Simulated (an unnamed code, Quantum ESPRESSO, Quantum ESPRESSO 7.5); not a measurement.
# Ballistic transmission: Si chain with one Cl atom in line

Wanted: the transmission near the Fermi level and the conductance of this junction: Si chain with one Cl atom in line.

Main program and level: Quantum ESPRESSO 7.5; plane-wave DFT, PBE, GBRV ultrasoft pseudopotentials (cross-check by the unnamed code with PAW datasets).

## 1. The structure

The cell holds 11 atoms: 10 Si and 1 Cl. Its edges and angles: a = 7.500 Å, b = 7.500 Å, c = 23.713 Å, α = 90.0°, β = 90.0°, γ = 90.0°. Regions: left lead, 5 atoms (5 Si); channel, 1 atom (1 Cl); right lead, 5 atoms (5 Si). Vacuum lies along a and b. The structure is stacked along c, and the current runs across the ab planes.

This run has no spin polarisation although its electron count is odd. A spin-polarised state was not tried and may lie lower.

## 2. Ground state

One periodic cell holds a stretch of lead, the junction and more lead; the atoms stay as built.

Input file scf.in:

```
&control
  prefix = 'scf'
  outdir = './out'
  pseudo_dir = './pseudo'
  calculation = 'scf'
  tprnfor = .true.
/
&system
  ibrav = 0
  nat = 11
  ntyp = 2
  ecutwfc = 34
  ecutrho = 170
  occupations = 'smearing'
  smearing = 'mv'
  degauss = 0.01
/
&electrons
  conv_thr = 1e-07
  mixing_beta = 0.25
  electron_maxstep = 120
  mixing_mode = 'local-TF'
/
ATOMIC_SPECIES
  Si  28.0850  si_pbe_v1.uspp.F.UPF
  Cl  35.4500  cl_pbe_v1.4.uspp.F.UPF
CELL_PARAMETERS angstrom
  7.50000000000000 0.00000000000000 0.00000000000000
  0.00000000000000 7.50000000000000 0.00000000000000
  0.00000000000000 0.00000000000000 23.71320000000000
ATOMIC_POSITIONS crystal
  Si  0.500000000000 0.500000000000 0.000000000000
  Si  0.500000000000 0.500000000000 0.092775331883
  Si  0.500000000000 0.500000000000 0.185550663765
  Si  0.500000000000 0.500000000000 0.278325995648
  Si  0.500000000000 0.500000000000 0.371101327531
  Cl  0.500000000000 0.500000000000 0.453612334059
  Si  0.500000000000 0.500000000000 0.536123340587
  Si  0.500000000000 0.500000000000 0.628898672469
  Si  0.500000000000 0.500000000000 0.721674004352
  Si  0.500000000000 0.500000000000 0.814449336235
  Si  0.500000000000 0.500000000000 0.907224668117
K_POINTS automatic
  1 1 3 0 0 0
```

The run is started by

```bash
$ OMP_NUM_THREADS=1 mpirun -n 2 pw.x -nk 1 -in scf.in > scf.out
```

What it wrote:

```text
Program PWSCF v.7.5 starts
[citation notice left out]

     Parallel version (MPI & OpenMP), running on       2 processor cores
     Number of MPI processes:                 2
     Threads/MPI process:                     1

     MPI processes distributed on     1 nodes
[...]
Current dimensions of program PWSCF are:
     Max number of different atomic species (ntypx) = 10
     Max number of k-points (npk) =  40000
     Max angular momentum in pseudopotentials (lmaxx) =  4
     Message from routine setup:
     using ibrav=0 with symmetry is DISCOURAGED, use correct ibrav instead

     R & G space division:  proc/nbgrp/npool/nimage =       2
     Subspace diagonalization in iterative solution of the eigenvalue problem:
     a serial algorithm will be used

     Parallelization info
     --------------------
     sticks:   dense  smooth     PW     G-vecs:    dense   smooth      PW
     Min        1354    1088    276               168366   120516   15442
     Max        1355    1089    277               168383   120523   15449
     Sum        2709    2177    553               336749   241039   30891

     Using Slab Decomposition

     bravais-lattice index     =            0
     lattice parameter (alat)  =      14.1729  a.u.
     unit-cell volume          =    9001.3841 (a.u.)^3
     number of atoms/cell      =           11
     number of atomic types    =            2
     number of electrons       =        47.00
     number of Kohn-Sham states=           29
     kinetic-energy cutoff     =      34.0000  Ry
     charge density cutoff     =     170.0000  Ry
     scf convergence threshold =      1.0E-07
     mixing beta               =       0.2500
     number of iterations used =            8  local-TF  mixing
     Exchange-correlation=  SLA  PW   PBX  PBC
                           (   1   4   3   4   0   0   0)

     celldm(1)=  14.172946  celldm(2)=   0.000000  celldm(3)=   0.000000
     celldm(4)=   0.000000  celldm(5)=   0.000000  celldm(6)=   0.000000

     crystal axes: (cart. coord. in units of alat)
               a(1) = (   1.000000   0.000000   0.000000 )
               a(2) = (   0.000000   1.000000   0.000000 )
               a(3) = (   0.000000   0.000000   3.161760 )

     reciprocal axes: (cart. coord. in units 2 pi/alat)
               b(1) = (  1.000000  0.000000  0.000000 )
               b(2) = (  0.000000  1.000000  0.000000 )
               b(3) = (  0.000000  0.000000  0.316280 )

     PseudoPot. # 1 for Si read from file:
     ./pseudo/si_pbe_v1.uspp.F.UPF
     Pseudo is Ultrasoft + core correction, Zval =  4.0
     Generated by new atomic code, or converted to UPF format
     Using radial grid of  899 points,  6 beta functions with:
                l(1) =   0
                l(2) =   0
                l(3) =   1
                l(4) =   1
                l(5) =   2
                l(6) =   2
     Q(r) pseudized with  8 coefficients,  rinner =    0.900   0.900   0.900
                                                       0.900   0.900

     PseudoPot. # 2 for Cl read from file:
     ./pseudo/cl_pbe_v1.4.uspp.F.UPF
     Pseudo is Ultrasoft + core correction, Zval =  7.0
     Generated by new atomic code, or converted to UPF format
     Using radial grid of  909 points,  6 beta functions with:
                l(1) =   0
                l(2) =   0
                l(3) =   1
                l(4) =   1
                l(5) =   2
                l(6) =   2
     Q(r) pseudized with  8 coefficients,  rinner =    1.300   1.300   1.300
                                                       1.300   1.300

     atomic species   valence    mass     pseudopotential
     Si                4.00    28.08500     Si( 1.00)
     Cl                7.00    35.45000     Cl( 1.00)

      8 Sym. Ops. (no inversion) found

   Cartesian axes

     site n.     atom                  positions (alat units)
         1        Si     tau(   1) = (   0.5000000   0.5000000   0.0000000  )
         2        Si     tau(   2) = (   0.5000000   0.5000000   0.2933333  )
         3        Si     tau(   3) = (   0.5000000   0.5000000   0.5866667  )
         4        Si     tau(   4) = (   0.5000000   0.5000000   0.8800000  )
         5        Si     tau(   5) = (   0.5000000   0.5000000   1.1733333  )
         6        Cl     tau(   6) = (   0.5000000   0.5000000   1.4342133  )
         7        Si     tau(   7) = (   0.5000000   0.5000000   1.6950933  )
         8        Si     tau(   8) = (   0.5000000   0.5000000   1.9884267  )
         9        Si     tau(   9) = (   0.5000000   0.5000000   2.2817600  )
        10        Si     tau(  10) = (   0.5000000   0.5000000   2.5750933  )
        11        Si     tau(  11) = (   0.5000000   0.5000000   2.8684267  )

     number of k points=     2  Marzari-Vanderbilt smearing, width (Ry)=  0.0100
                       cart. coord. in units 2pi/alat
        k(    1) = (   0.0000000   0.0000000   0.0000000), wk =   0.6666667
        k(    2) = (   0.0000000   0.0000000   0.1054265), wk =   1.3333333

     Dense  grid:   336749 G-vectors     FFT dimensions: (  60,  60, 192)

     Smooth grid:   241039 G-vectors     FFT dimensions: (  54,  54, 180)

     Estimated max dynamical RAM per process >     717.29 MB

     Estimated total dynamical RAM >       1.40 GB

     Initial potential from superposition of free atoms

     starting charge      46.9933, renormalised to      47.0000

     negative rho (up, down):  1.455E-02 0.000E+00
     Starting wfcs are   44 randomized atomic wfcs

     total cpu time spent up to now is        2.4 secs

     per-process dynamical memory:   157.4 Mb

     Self-consistent Calculation

     iteration #  1     ecut=    34.00 Ry     beta= 0.25
     Davidson diagonalization with overlap
     ethr =  1.00E-02,  avg # of iterations =  2.0

     negative rho (up, down):  1.455E-02 0.000E+00

     total cpu time spent up to now is        7.3 secs

     total energy              =    -127.72635483 Ry
     estimated scf accuracy    <       0.79760275 Ry

     iteration #  2     ecut=    34.00 Ry     beta= 0.25
[...]
negative rho (up, down):  1.457E-02 0.000E+00

[...]
total energy              =    -127.59650687 Ry
     estimated scf accuracy    <       0.52301527 Ry

     iteration #  3     ecut=    34.00 Ry     beta= 0.25
[...]
negative rho (up, down):  1.471E-02 0.000E+00

[...]
total energy              =    -127.64931464 Ry
     estimated scf accuracy    <       0.05206448 Ry

     iteration #  4     ecut=    34.00 Ry     beta= 0.25
[...]
negative rho (up, down):  1.484E-02 0.000E+00

[...]
total energy              =    -127.64911061 Ry
     estimated scf accuracy    <       0.03606006 Ry

     iteration #  5     ecut=    34.00 Ry     beta= 0.25
[...]
negative rho (up, down):  1.503E-02 0.000E+00

[...]
total energy              =    -127.64007289 Ry
     estimated scf accuracy    <       0.02612084 Ry

     iteration #  6     ecut=    34.00 Ry     beta= 0.25
[...]
negative rho (up, down):  1.504E-02 0.000E+00

[...]
total energy              =    -127.64247325 Ry
     estimated scf accuracy    <       0.01061373 Ry

     iteration #  7     ecut=    34.00 Ry     beta= 0.25
[...]
negative rho (up, down):  1.571E-02 0.000E+00

[...]
total energy              =    -127.64246517 Ry
     estimated scf accuracy    <       0.00616241 Ry

     iteration #  8     ecut=    34.00 Ry     beta= 0.25
[...]
negative rho (up, down):  1.506E-02 0.000E+00

[...]
total energy              =    -127.64330956 Ry
     estimated scf accuracy    <       0.00160746 Ry

     iteration #  9     ecut=    34.00 Ry     beta= 0.25
[...]
negative rho (up, down):  1.501E-02 0.000E+00

[...]
total energy              =    -127.64348340 Ry
     estimated scf accuracy    <       0.00122825 Ry

     iteration # 10     ecut=    34.00 Ry     beta= 0.25
[...]
negative rho (up, down):  1.524E-02 0.000E+00

[...]
total energy              =    -127.64346955 Ry
     estimated scf accuracy    <       0.00076877 Ry

     iteration # 11     ecut=    34.00 Ry     beta= 0.25
[...]
negative rho (up, down):  1.493E-02 0.000E+00

[...]
total energy              =    -127.64351370 Ry
     estimated scf accuracy    <       0.00019350 Ry

     iteration # 12     ecut=    34.00 Ry     beta= 0.25
[...]
negative rho (up, down):  1.509E-02 0.000E+00

[...]
total energy              =    -127.64355793 Ry
     estimated scf accuracy    <       0.00002242 Ry

     iteration # 13     ecut=    34.00 Ry     beta= 0.25
[...]
negative rho (up, down):  1.506E-02 0.000E+00

[...]
total energy              =    -127.64355865 Ry
     estimated scf accuracy    <       0.00002639 Ry

     iteration # 14     ecut=    34.00 Ry     beta= 0.25
[...]
negative rho (up, down):  1.497E-02 0.000E+00

[...]
total energy              =    -127.64356367 Ry
     estimated scf accuracy    <       0.00000213 Ry

     iteration # 15     ecut=    34.00 Ry     beta= 0.25
[...]
negative rho (up, down):  1.497E-02 0.000E+00

[...]
total energy              =    -127.64356352 Ry
     estimated scf accuracy    <       0.00000308 Ry

     iteration # 16     ecut=    34.00 Ry     beta= 0.25
[...]
negative rho (up, down):  1.492E-02 0.000E+00

[...]
total energy              =    -127.64356425 Ry
     estimated scf accuracy    <       0.00000063 Ry

     iteration # 17     ecut=    34.00 Ry     beta= 0.25
[...]
negative rho (up, down):  1.492E-02 0.000E+00

[...]
total energy              =    -127.64356437 Ry
     estimated scf accuracy    <       0.00000029 Ry

     iteration # 18     ecut=    34.00 Ry     beta= 0.25
[...]
negative rho (up, down):  1.491E-02 0.000E+00

[...]
total energy              =    -127.64356437 Ry
     estimated scf accuracy    <       0.00000054 Ry

     iteration # 19     ecut=    34.00 Ry     beta= 0.25
[...]
negative rho (up, down):  1.489E-02 0.000E+00

[...]
total energy              =    -127.64356452 Ry
     estimated scf accuracy    <       0.00000028 Ry

     iteration # 20     ecut=    34.00 Ry     beta= 0.25
[...]
negative rho (up, down):  1.489E-02 0.000E+00

[...]
End of self-consistent calculation

          k = 0.0000 0.0000 0.0000 ( 30091 PWs)   bands (ev):

   -22.3053 -14.2771 -12.4215 -12.1334 -11.8246 -11.1240 -10.7258  -9.6677
    -9.4029  -9.4029  -9.1363  -7.8372  -7.1669  -4.4123  -4.3571  -4.3571
    -4.2238  -4.2238  -3.8163  -3.7878  -3.7878  -3.6239  -3.6239  -2.7399
    -2.7399  -2.5093  -2.5093  -1.8590  -1.4012

          k = 0.0000 0.0000 0.1054 ( 30147 PWs)   bands (ev):

   -22.3053 -14.2771 -12.4123 -12.1730 -11.7454 -11.2691 -10.5287  -9.9098
    -9.4029  -9.4029  -8.8759  -8.0793  -7.0041  -4.6703  -4.3743  -4.3743
    -4.1625  -4.1625  -3.9385  -3.9385  -3.4090  -3.4090  -3.3310  -3.0371
    -3.0371  -2.5196  -2.1719  -2.1719  -1.5832

     the Fermi energy is    -3.0471 ev

!    total energy              =    -127.64356453 Ry
     estimated scf accuracy    <       0.00000002 Ry
     smearing contrib. (-TS)   =      -0.00296712 Ry
     internal energy E=F+TS    =    -127.64059741 Ry

     The total energy is F=E-TS. E is the sum of the following terms:
     one-electron contribution =    -133.09017218 Ry
     hartree contribution      =      72.15776827 Ry
     xc contribution           =     -50.90574575 Ry
     ewald contribution        =     -15.80244774 Ry

     convergence has been achieved in  20 iterations

     negative rho (up, down):  1.489E-02 0.000E+00

     Forces acting on atoms (cartesian axes, Ry/au):

     atom    1 type  1   force =     0.00000000    0.00000000    0.00410039
     atom    2 type  1   force =     0.00000000    0.00000000   -0.00853430
     atom    3 type  1   force =     0.00000000    0.00000000   -0.01523984
     atom    4 type  1   force =     0.00000000    0.00000000    0.00355974
     atom    5 type  1   force =     0.00000000    0.00000000   -0.19304726
     atom    6 type  2   force =     0.00000000    0.00000000   -0.00003899
     atom    7 type  1   force =     0.00000000    0.00000000    0.19307649
     atom    8 type  1   force =     0.00000000    0.00000000   -0.00356170
     atom    9 type  1   force =     0.00000000    0.00000000    0.01523406
     atom   10 type  1   force =     0.00000000    0.00000000    0.00853634
     atom   11 type  1   force =     0.00000000    0.00000000   -0.00408492

     Total force =     0.274253     Total SCF correction =     0.000132

[...]
=------------------------------------------------------------------------------=
   JOB DONE.
=------------------------------------------------------------------------------=
```

The job ended after 93 s (2 MPI ranks of Arm Neoverse V2, shared host; peak memory 1.4 GiB; 3.1 min of CPU time).

This step gave:

* free energy: -1736.6792 eV
* Fermi energy: -3.047 eV

The program's own clock; routines nest. Time by routine:

```tsv
routine	wall time (s)	calls
PWSCF	92.49	1
electrons	88.33	1
c_bands	29.18	20
cegterg	27.25	40
sum_band	24.6	20
h_psi	21.77	123
newd	19.02	21
fftw	17.84	6622
vloc_psi	15.83	123
mix_rho	14.19	20
ffts	8.71	2274
calbec	4.4	171
s_psi	2.96	123
add_vuspsi	2.96	123
```

The run needed 20 iterations to bring the estimated error under 1e-07 Ry; the largest force on any atom, held or free, is 4.96 eV/Å.

(Part 1 of 4 ends here.)

[Logs are printed without paths, hosts, clocks, repeated set-up lines and the standing remarks that a program may print on its own settings, such as how far it seeks lower states.]

[Hosts, paths, dates, database ids (printed as entryN), source tags and the programs' standing remarks are cut or masked in the printed files.]

[Maps of the electrostatic potential energy from the unnamed code leave out the sawtooth potential of an applied field or a dipole correction, so their vacuum need not be flat; planar profiles and work functions include it.]
